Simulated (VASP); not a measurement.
# Co: relaxation with set parts of the cell free, by free to move

Co, P-1 (no. 2), 2 atoms in the cell. RPBE, constrained relaxation; PAW potentials Co (PBE set).

| Free to move | Volume (Å³/atom) | Pressure in a fresh run at the final cell (GPa) | Pressure printed at the end of the relaxation (GPa) | Ionic steps, all stages | Electronic steps, all stages |
|---|---|---|---|---|---|
| atoms | 10.812 | 4.57 | 4.57 | 7 | 67 |
| atoms, shape and volume | 11.048 | 0.02 | 0.02 | 14 | 126 |
| atoms and shape at fixed volume | 10.812 | 4.67 | 4.67 | 9 | 84 |
| shape alone | 10.812 | 4.65 | 4.73 | 11 | 82 |
| shape and volume | 11.054 | 0.03 | -0.04 | 14 | 116 |
| volume alone | 11.062 | -0.01 | -0.01 | 5 | 59 |
| atoms and volume | 11.043 | 0.15 | 0.10 | 11 | 100 |
| atoms and the z components of the lattice | 10.919 | 2.57 | 2.57 | 14 | 111 |
| atoms and the x and y components of the lattice | 11.018 | 0.62 | 0.62 | 12 | 110 |
| atoms and the y and z components of the lattice | 10.996 | 1.05 | 1.05 | 11 | 101 |

Limits: the start was distorted on purpose (random strain, atoms moved at random), so the space group given is the start's and not the crystal's.

## Input of the first row

INCAR.step1:
```
PREC     = Accurate       # precision mode
ENCUT    = 350            # plane-wave cutoff, eV
EDIFF    = 1E-6           # SCF threshold, eV
ISMEAR   = 1              # smearing method
SIGMA    = 0.1            # smearing width, eV
LREAL    = False          # projectors in reciprocal space
LASPH    = True           # aspherical terms in the spheres
NELM     = 100            # most SCF steps
ALGO     = Normal         # electronic algorithm
LWAVE    = False          # write WAVECAR
LCHARG   = False          # write CHGCAR
ISPIN    = 2              # spin polarisation
MAGMOM   = 2 2            # initial moments
LMAXMIX  = 4              # l up to which the mixer works
GGA      = RP             # functional
IBRION   = 2              # ionic algorithm
NSW      = 80             # ionic steps
ISIF     = 2              # what is computed and relaxed
EDIFFG   = -0.01          # ionic threshold
POTIM    = 0.5            # step
ISYM     = 0            
KPAR     = 8             
```

INCAR.step3, as INCAR.step1 but for:
```
- IBRION = 2
- NSW = 80
- EDIFFG = -0.01
- POTIM = 0.5
+ NSW = 0
```

KPOINTS:
```
k-points
0
Gamma
  11 11 6
```

POSCAR.step1:
```
Co
1.0
    2.4805430000     -0.0059520000     -0.0025530000
   -1.2454260000      2.1631730000      0.0122750000
   -0.0041520000      0.0206580000      4.0358040000
Co
2
Direct
    0.6816180000      0.3324300000      0.7493340000
    0.3183820000      0.6675700000      0.2506660000
```

POSCAR.step3:
```
Co
1.0
    2.4805430000     -0.0059520000     -0.0025530000
   -1.2454260000      2.1631730000      0.0122750000
   -0.0041520000      0.0206580000      4.0358040000
Co
2
Direct
    0.6647786885      0.3315700865      0.7500954887
    0.3352213115      0.6684299135      0.2499045113
```

Commands (each step's output is kept before the next begins):
```
cat potpaw_PBE.64/Co/POTCAR > POTCAR
cp INCAR.step1 INCAR
cp POSCAR.step1 POSCAR
mpirun -np 8 vasp_std > vasp.out
cp CONTCAR POSCAR
mpirun -np 8 vasp_std > vasp.out
# POSCAR: the CONTCAR of the step before
cp INCAR.step3 INCAR
cp POSCAR.step3 POSCAR
mpirun -np 8 vasp_std > vasp.out
```

Changes of the last row against the first:
```
(steps 1 and 2)
- ISIF = 2
+ ISIF = 3
+ LATTICE_CONSTRAINTS = .FALSE. .TRUE. .TRUE.
```

VASP 6.6.1 took 63 s on 8 cores (Intel Xeon 6975P-C (Granite Rapids)), a shared host.
